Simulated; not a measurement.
input.yaml

```yaml
crystal:
  lattice:
    - [0.0, 3.0914057298, 3.0914057298]
    - [3.0914057298, 0.0, 3.0914057298]
    - [3.0914057298, 3.0914057298, 0.0]
  atoms:
    - { symbol: Sc, position: [0.125, 0.125, 0.125] }
    - { symbol: Sc, position: [0.875, 0.875, 0.875] }
hamiltonian:
  xc: r2scan
  pseudopotentials:
    kind: paw
    paw:
      Sc: "pseudopotentials/Sc.paw"
basis:
  ecutwfc: 500
  fft_grid_basis: typed
kpoints:
  mp_grid: { grid: [10, 10, 10], shift: [0, 0, 0] }
magnetization:
  spin_polarized: false
scf:
  occupations: { method: fermi_dirac, width: 0.1 }
  lower_state_search: "off"
output:
  stress: true
```

Output

```
Engine: dft, x86_64-unknown-linux-gnu
Pseudopotentials: kind: paw
Pseudopotential: Sc, paw, valence charge 11, recommended cutoff 500 eV (meta_gga) 
Functional definition: r2SCAN
  parameter k0 = 0.174
  parameter k1 = 0.065
  parameter a1 = 4.9479
  exchange = r2scan_x(k0 = k0, k1 = k1, a1 = a1)
  correlation = r2scan_c
Crystal: 2 atoms, lattice volume = 59.088 Å³
Basis set: ecut = 500 eV, 1459 PW (Γ), exchange–correlation on 128×128×128 points (64 copies of the dense FFT grid, shifted against one another)
Bands: 15, of which v1, the nominal top of the filled ones, is band 11 counted from 1 (10 counted from 0)
Symmetry: 48 space group operations
Space group: Fd-3m (ITA 227), of the structure as read, at distance tolerance 3.9e-5 Å
k-points: 47 of 1000
Non-local potential: Sc, projectors of the file, l = 0: 3, l = 1: 2, l = 2: 3, l = 3: 1
PAW form: soft (Blöchl's): semilocal exchange-correlation on the pseudo side does not see the compensation charge
PAW frozen core: Sc, regenerated for the run's functional (the file was generated under x = pbe(κ = 0.804, μ = 0.2195149727645171), c = pbe(β = 0.06672455060314922))
PAW one-centre angular grid: Sc, 590 points (default); XC on 160 Gauss nodes
Initial density: superposition of atomic densities (neutral atoms: chi_scale 0, normalization atom), corrected by the library's trained network
Initial wavefunctions: pseudopotential atomic-orbital guess
Functional: x = r2scan, c = r2scan; τ floored in thin density (d = 2e-4 eV/Å³)
SCF iter   1: F=-4276.799585 eV  HF=-4276.771289 eV  |F-HF|=2.83e-2  |Δ(HF+E_count)|=         —  Δρ=1.29e-2  dr2=1.21e-1  dr2_τ=1.25e-2  ethr=1.77e-3  ⟨swp⟩=4.1  Hψ=6889  notcnv=0
automatic band count: the SCF goes on with 19 bands, as 15 were too few: the levels above may hold too much charge
SCF iter   2: F=-4276.854177 eV  HF=-4276.852621 eV  |F-HF|=1.56e-3  |Δ(HF+E_count)|=   8.13e-2  Δρ=6.63e-3  dr2=3.15e-2  dr2_τ=1.05e-3  ethr=5.50e-4  ⟨swp⟩=3.0  Hψ=2089  notcnv=0
SCF iter   3: F=-4276.862772 eV  HF=-4276.860584 eV  |F-HF|=2.19e-3  |Δ(HF+E_count)|=   7.96e-3  Δρ=2.79e-3  dr2=6.15e-3  dr2_τ=2.34e-4  ethr=1.43e-4  ⟨swp⟩=2.0  Hψ=1294  notcnv=0
SCF iter   4: F=-4276.864083 eV  HF=-4276.863687 eV  |F-HF|=3.96e-4  |Δ(HF+E_count)|=   3.10e-3  Δρ=5.54e-4  dr2=3.07e-4  dr2_τ=2.47e-6  ethr=2.80e-5  ⟨swp⟩=2.0  Hψ=1251  notcnv=0
SCF iter   5: F=-4276.864244 eV  HF=-4276.864186 eV  |F-HF|=5.87e-5  |Δ(HF+E_count)|=   4.99e-4  Δρ=2.81e-4  dr2=3.31e-5  dr2_τ=1.35e-6  ethr=1.39e-6  ⟨swp⟩=3.0  Hψ=1871  notcnv=0
SCF iter   6: F=-4276.864277 eV  HF=-4276.864272 eV  |F-HF|=4.49e-6  |Δ(HF+E_count)|=   8.69e-5  Δρ=5.98e-5  dr2=1.61e-6  dr2_τ=9.63e-8  ethr=1.51e-7  ⟨swp⟩=3.0  Hψ=1647  notcnv=0
SCF iter   7: F=-4276.864279 eV  HF=-4276.864279 eV  |F-HF|=2.17e-7  |Δ(HF+E_count)|=   6.26e-6  Δρ=1.16e-5  dr2=5.16e-8  dr2_τ=1.29e-9  ethr=4.55e-10  ⟨swp⟩=3.1  Hψ=3560  notcnv=0
SCF 1 converged in 7 iterations: F = -4276.864279 eV  dr2 = 5.16e-8
SCF converged after 7 iterations
Free energy (F): -4276.864279 eV
Harris-Foulkes:  -4276.864279 eV  (|F-HF|=2.17e-7)
Internal energy: -4276.731940 eV  (E = F + TS)
E sigma→0 (E₀):  -4276.798109 eV
Entropy (-TS):   -0.132339 eV (-66.169 meV/atom)
Fermi energy:    7.228103 eV
--- Per-component energies (eV) ---
  E_band       = -410.390797
  E_kinetic    = 523.262559
  E_local      = -2053.788086  (includes V_loc(G=0)·N_el)
  E_nonlocal   = 173.130598
  E_hartree    = 728.814916
  E_xc         = -198.198057
  E_vxc        = -281.110721  (∫ρ·V_xc dr)
  E_paw        = -1931.441633  (= ΣΔE_a)
  E_vpaw       = -248.709520  (= ΣTr[D̂ρ^β])
  E_aug_tail   = 0.000011  (compensation charges beyond the density's cutoff)
  E_vtau       = 19.196535  (kinetic-family band-sum trace: ∫τ·v_τ [+ j·A + Jᵃ·Aᵃ] dr)
  E_ewald      = -1518.035265
  E_core_change = -0.476984  (= ΣΔE_core)
  E_smearing   = -0.132339  (= −TS)
  E_closure    = -0.000000  (closes the sum)
  Σ components = -4276.864279   (vs F -4276.864279, Δ=0.00e0)
--- Stress (GPa, compression-positive) ---
        0.967022      -0.000000       0.000000
       -0.000000       0.967022       0.000000
       -0.000000       0.000000       0.967022
  P = ⅓ Tr σ = 0.9670 GPa (9.670 kbar)
```

Launched by

```sh
dft run input.yaml --threads 1 --pin off --max-ram 3584MiB --backend cpu --events-out ev --progress --plain --runs-dir out
```

On 1 thread of Intel(R) Xeon(R) Platinum 8259CL CPU @ 2.50GHz (Skylake/Cascade Lake) (shared host) this took about 11 s of wall time and 11 s of CPU time.
